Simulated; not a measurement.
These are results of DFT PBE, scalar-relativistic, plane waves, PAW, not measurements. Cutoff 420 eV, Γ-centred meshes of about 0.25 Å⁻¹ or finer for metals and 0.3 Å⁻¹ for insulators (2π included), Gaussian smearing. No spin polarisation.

Temperature and zero-point effects are left out.

Two forms of Zn₂S were relaxed alike.

A.

```
CELL_PARAMETERS angstrom
3.52624 0.00000 0.00000
-1.76312 3.05381 0.00000
0.00000 0.00000 4.83313
ATOMIC_POSITIONS crystal
Zn 0.33333 0.66667 0.30577
Zn 0.66667 0.33333 0.69423
S 0.00000 0.00000 0.00000
```

B.

```
CELL_PARAMETERS angstrom
9.09035 0.00000 0.00000
0.00000 3.99357 0.00000
0.00000 0.00000 6.32714
ATOMIC_POSITIONS crystal
Zn 0.89793 0.25000 0.02732
Zn 0.60207 0.75000 0.52732
Zn 0.39793 0.25000 0.47268
Zn 0.10207 0.75000 0.97268
Zn 0.99015 0.75000 0.32170
Zn 0.49015 0.75000 0.17830
Zn 0.50985 0.25000 0.82170
Zn 0.00985 0.25000 0.67830
S 0.83080 0.25000 0.39334
S 0.66920 0.75000 0.89334
S 0.33080 0.25000 0.10666
S 0.16920 0.75000 0.60666
```

Question: Which form is favoured at zero pressure, and by what margin per atom?

Answer: B is lower, by 46 meV/atom. A has the anti-cadmium iodide type, space group P-3m1 (No. 164), 17.3 Å³/atom and no gap on its mesh; B has space group Pnma (No. 62), 19.1 Å³/atom and a gap of 0.25 eV. Counting S atoms around Zn (those within 1.25 times the shortest such distance or 1.15 times the sum of covalent radii; a slash parts the counts of unlike sites), A has Zn 3 and B has Zn 1/3. In A, Zn is surrounded by 3 S at 2.52 Å and 3 Zn at 2.77 Å; S has 6 Zn at 2.52 Å. In B, Zn on its first site has 1 S at 2.39 Å, 1 Zn at 2.43 Å, 4 Zn at 2.75–2.86 Å and 2 S at 3.00 Å; Zn on its second site is surrounded by 3 S at 2.43–2.51 Å, 1 Zn at 2.43 Å, 2 Zn at 2.86 Å and 2 Zn at 3.02 Å; S has 4 Zn at 2.39–2.51 Å and 2 Zn at 3.00 Å. Both come from trial cells of a structure search, whose lowest cell (C2, 19.8 Å³/atom) lies 135 meV/atom below the lower of the two.

Weakly bound directions are ill-defined at this level, which has no dispersion term (Pnma), and this can change margins and order among such cells. Kohn–Sham gaps at this level usually fall short of measured ones. Small gaps are read on the mesh alone, and bands can cross between its points. Cells relaxed within their symmetry can be saddle points. Some structure types and database cells were kept out of the candidates from the start, so a known form may be missing.

B's advantage over A probably comes from how the two forms accommodate electron-rich zinc. Once sulfur is counted as sulfide, two Zn 4s electrons per formula unit remain. In B each Zn has one distinctly short Zn contact, at 2.43 Å, which suggests Zn(I)–Zn(I) pairs with these electrons in a σ-bonding level. Further Zn neighbours from 2.75 Å mean the pairs are not isolated. A has no such pairing: its three equal Zn contacts at 2.77 Å fit more delocalised metal–metal bonding and the absence of a gap. B also has some shorter Zn–S bonds, so the energy difference can't be assigned to Zn pairing alone.

A is the denser form, so compression should favour it over B. The preference for B holds only within this pair, since the search found a considerably lower cell, and neither form is the ground state at this composition. Zinc's usual sulfide is ZnS, and disproportionation into ZnS and zinc metal, the expected fate of such a subsulfide, remains untested here.

Timing: 3 of the runs behind this (PBE cell relaxation; inputs of 3 to 12 atoms) took 2.2 to 8.4 min of wall time each, on 1 to 4 threads of Arm Neoverse V2. Launch command of the longest: `dft run input.yaml --threads 1 --pin off --max-ram 2560MiB --backend cpu --events-out ev --progress --plain --runs-dir out`. The hosts were shared, and the program was a development build.
